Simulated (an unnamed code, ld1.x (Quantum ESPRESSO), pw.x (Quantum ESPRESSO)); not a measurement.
## Equation-of-state test of one TM potential (mercury (Hg))

* Element: mercury (Hg)
* Generator: ld1.x (Quantum ESPRESSO) 7.5
* Type: norm-conserving Troullier–Martins (Kleinman–Bylander form)
* Functional: PBEsol
* Relativity: scalar-relativistic
* Frozen core: [Xe] 4f14
* Valence charge: 12
* Reference configuration: 5d10 6s2 6p0
* Partial waves: 6s (bound): rc 2.45 bohr; 6p (bound, empty): rc 3.10 bohr; 5d (bound): rc 1.65 bohr
* Local potential: the d channel
* Core correction: a·sin(br)/r model core, default radius (core density twice the valence density)

Atomic tests: cutoffs needed: 50 Ry and 70 Ry (the cutoffs (Ry, on a coarse ladder) from which the occupation-weighted sum of valence levels, in a spherical-Bessel basis at the reference potential, stays within 10 and 1 mRy of its value at 400 Ry); ghost test: ghost states, extra bound levels that the all-electron valence spectrum of the same l lacks: s at -74.5 eV, p at -15.1 eV; a true bound ghost makes a file unfit for plane-wave use (spherical-Bessel basis up to 400 Ry, 20 bohr box); configuration tests: 3 of 7 tests not solved or not reliable.

Crystal test: bcc Hg in pw.x 7.5, no spin, 13³ k-points, Fermi–Dirac smearing 0.01 Ry, cutoffs 85/340 Ry. The lattice is a test structure that the element need not adopt, and mesh and smearing are coarse.

pw.x input:

```
&control
  calculation='scf', prefix='x', pseudo_dir='./', outdir='./tmp', tstress=.true., disk_io='none'
/
&system
  ibrav=0, nat=1, ntyp=1, ecutwfc=85, ecutrho=340, nbnd=14,
  occupations='smearing', smearing='fd', degauss=0.01
/
&electrons
  conv_thr=1e-09, mixing_beta=0.4, electron_maxstep=70
/
ATOMIC_SPECIES
Hg 1.0 Hg.UPF
CELL_PARAMETERS angstrom
  -1.81984220 1.81984220 1.81984220
  1.81984220 -1.81984220 1.81984220
  1.81984220 1.81984220 -1.81984220
ATOMIC_POSITIONS crystal
Hg 0.0000 0.0000 0.0000
K_POINTS automatic
13 13 13 0 0 0
```

```bash
pw.x < Hg.scf.in > Hg.scf.out
```

Task: How does the run end?

Result: It converges; the pressure is -46.50 GPa against -0.13 GPa from all-electron LAPW. The largest radius (3.10 bohr) exceeds half the bond length (2.98 bohr), so the spheres overlap, which is one possible source of error among others. This is a poor potential for the solid. The pseudo pressure rises with volume over the whole range, a mechanical instability. Note: ghost states, extra bound levels that the all-electron valence spectrum of the same l lacks: s at -74.5 eV, p at -15.1 eV. A true bound ghost makes a file unfit for plane-wave use. Atomic configuration tests: 3 of 7 tests not solved or not reliable. The log shows:

```
     scf convergence threshold =      1.0E-09
     Exchange-correlation= PBESOL
     number of k points=    84  Fermi-Dirac smearing, width (Ry)=  0.0100
     iteration #  1     ecut=    85.00 Ry     beta= 0.40
     total energy              =    -108.79628385 Ry
     estimated scf accuracy    <      22.74071364 Ry
     iteration #  2     ecut=    85.00 Ry     beta= 0.40
     total energy              =    -117.22065506 Ry
     estimated scf accuracy    <       6.98391426 Ry
     iteration #  3     ecut=    85.00 Ry     beta= 0.40
     total energy              =    -117.48701199 Ry
     estimated scf accuracy    <       0.74723951 Ry
     iteration #  4     ecut=    85.00 Ry     beta= 0.40
     total energy              =    -117.60115775 Ry
     estimated scf accuracy    <       0.03758094 Ry
     [... 3 iterations left out ...]
     iteration #  8     ecut=    85.00 Ry     beta= 0.40
     total energy              =    -117.60091570 Ry
     estimated scf accuracy    <       0.00000218 Ry
     iteration #  9     ecut=    85.00 Ry     beta= 0.40
     total energy              =    -117.60091615 Ry
     estimated scf accuracy    <          3.6E-09 Ry
     iteration # 10     ecut=    85.00 Ry     beta= 0.40
     total energy              =    -117.60091615 Ry
     estimated scf accuracy    <          1.7E-09 Ry
     iteration # 11     ecut=    85.00 Ry     beta= 0.40
     the Fermi energy is     8.4582 ev
!    total energy              =    -117.60091615 Ry
     estimated scf accuracy    <          6.7E-11 Ry
     smearing contrib. (-TS)   =      -0.01144234 Ry
     The total energy is F=E-TS. E is the sum of the following terms:
     one-electron contribution =     -15.29027930 Ry
     hartree contribution      =      18.40832030 Ry
     xc contribution           =     -44.51543767 Ry
     ewald contribution        =     -76.19207714 Ry
     convergence has been achieved in  11 iterations
          total   stress  (Ry/bohr**3)                   (kbar)     P=     -465.02
     Message from routine punch:
     Nothing written, as per user request (disk_io='none')
```

One of the runs behind this needed 2 s (wall time) on one thread of Arm Neoverse V1. The machine was shared with other jobs.
